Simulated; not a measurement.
This is a relaxation of cell and atoms with the program on Mg3SnTe4 placed in the structure of Na3PSe4 (space group No. 217); the level of theory is r2SCAN+rVV10. It starts from the PBEsol relaxation's end cell.

```yaml
crystal:
  lattice:
    - [-3.7411497997, 3.7411497997, 3.7411497997]
    - [3.7411497997, -3.7411497997, 3.7411497997]
    - [3.7411497997, 3.7411497997, -3.7411497997]
  atoms:
    - { symbol: Mg, position: [0.0, 0.5, 0.5] }
    - { symbol: Mg, position: [0.5, 0.0, 0.5] }
    - { symbol: Mg, position: [0.5, 0.5, 0.0] }
    - { symbol: Sn, position: [0.0, 0.0, 0.0] }
    - { symbol: Te, position: [0.4526760831, 0.0, 0.0] }
    - { symbol: Te, position: [0.0, 0.4526760831, 0.0] }
    - { symbol: Te, position: [0.0, 0.0, 0.4526760831] }
    - { symbol: Te, position: [0.5473239169, 0.5473239169, 0.5473239169] }
kpoints:
  mp_grid: { grid: [4, 4, 4] }
hamiltonian:
  xc: r2scan
  dispersion: rvv10
scf:
  occupations: { method: fermi_dirac, width: 0.03 }
relax:
  f_tol: 0.01
  cell: {}
  max_steps: 120
output:
  write_density: true
  write_potential: true
  elf: true
  volumetric_format: npy
```

The trajectory has 4 recorded frames, each with fractional positions and then forces in eV/Å along x, y and z. Some frames, the last among them, repeat a geometry solved again on a basis re-selected at its cell; pressure is positive in compression.

Step 1: energy 0.0 meV/atom from step 1, largest force component 0.051 eV/Å, pressure +1.25 GPa; a = 6.480 Å, b = 6.480 Å, c = 6.480 Å, α = 109.47°, β = 109.47°, γ = 109.47°
```
Mg 0.0000 0.5000 0.5000     0.000   0.000   0.000
Mg 0.5000 0.0000 0.5000     0.000   0.000   0.000
Mg 0.5000 0.5000 0.0000     0.000   0.000   0.000
Sn 0.0000 0.0000 0.0000     0.000   0.000   0.000
Te 0.4527 0.0000 0.0000     0.051  -0.051  -0.051
Te 0.0000 0.4527 0.0000    -0.051   0.051  -0.051
Te 0.0000 0.0000 0.4527    -0.051  -0.051   0.051
Te 0.5473 0.5473 0.5473     0.051   0.051   0.051
```

Task: How does the relaxation go on, and where does it end?

Result:
Step 2: energy -3.9 meV/atom from step 1, largest force component 0.000 eV/Å, pressure -0.17 GPa; a = 6.559 Å, b = 6.559 Å, c = 6.559 Å, α = 109.47°, β = 109.47°, γ = 109.47°
```
Mg 0.0000 0.5000 0.5000     0.000   0.000   0.000
Mg 0.5000 0.0000 0.5000     0.000   0.000   0.000
Mg 0.5000 0.5000 0.0000     0.000   0.000   0.000
Sn 0.0000 0.0000 0.0000     0.000   0.000   0.000
Te 0.4464 0.0000 0.0000     0.000   0.000   0.000
Te 0.0000 0.4464 0.0000     0.000   0.000   0.000
Te 0.0000 0.0000 0.4464     0.000   0.000   0.000
Te 0.5536 0.5536 0.5536     0.000   0.000   0.000
```

Step 3: energy -4.0 meV/atom from step 1, largest force component 0.002 eV/Å, pressure 0.00 GPa; a = 6.550 Å, b = 6.550 Å, c = 6.550 Å, α = 109.47°, β = 109.47°, γ = 109.47°
```
Mg 0.0000 0.5000 0.5000     0.000   0.000   0.000
Mg 0.5000 0.0000 0.5000     0.000   0.000   0.000
Mg 0.5000 0.5000 0.0000     0.000   0.000   0.000
Sn 0.0000 0.0000 0.0000     0.000   0.000   0.000
Te 0.4467 0.0000 0.0000    -0.002   0.002   0.002
Te 0.0000 0.4467 0.0000     0.002  -0.002   0.002
Te 0.0000 0.0000 0.4467     0.002   0.002  -0.002
Te 0.5533 0.5533 0.5533    -0.002  -0.002  -0.002
```

Step 4: energy -4.1 meV/atom from step 1, largest force component 0.002 eV/Å, pressure 0.00 GPa; a = 6.550 Å, b = 6.550 Å, c = 6.550 Å, α = 109.47°, β = 109.47°, γ = 109.47°
```
Mg 0.0000 0.5000 0.5000     0.000   0.000   0.000
Mg 0.5000 0.0000 0.5000     0.000   0.000   0.000
Mg 0.5000 0.5000 0.0000     0.000   0.000   0.000
Sn 0.0000 0.0000 0.0000     0.000   0.000   0.000
Te 0.4467 0.0000 0.0000    -0.002   0.002   0.002
Te 0.0000 0.4467 0.0000     0.002  -0.002   0.002
Te 0.0000 0.0000 0.4467     0.002   0.002  -0.002
Te 0.5533 0.5533 0.5533    -0.002  -0.002  -0.002
```

The walk took 3 steps, besides SCFs solved again on a fresh basis, and changed the volume by +3.3 %. The last SCF, on a fresh basis, lies 4.1 meV an atom below the first. At the end: space group I-43m (No. 217), cubic; a = 7.563 Å in the conventional setting, 27.04 Å³ an atom. Around Mg lie 8 Te at 3.18–3.41 Å; around Sn lie 8 Te at 2.93–3.62 Å; around Te lie 2 Sn at 2.93–3.62 Å and 6 Mg at 3.18–3.41 Å.

Run as `dft run input.yaml --threads 4 --pin off --max-ram 4608MiB --backend cpu --events-out ev --progress --plain --runs-dir out`. Wall time 32 s on 4 threads of Arm Neoverse V1, on a shared host; peak host memory 1.2 GiB.

Values at 0 K without nuclear motion; spin polarisation is off, and the phase may be a hypothetical one.
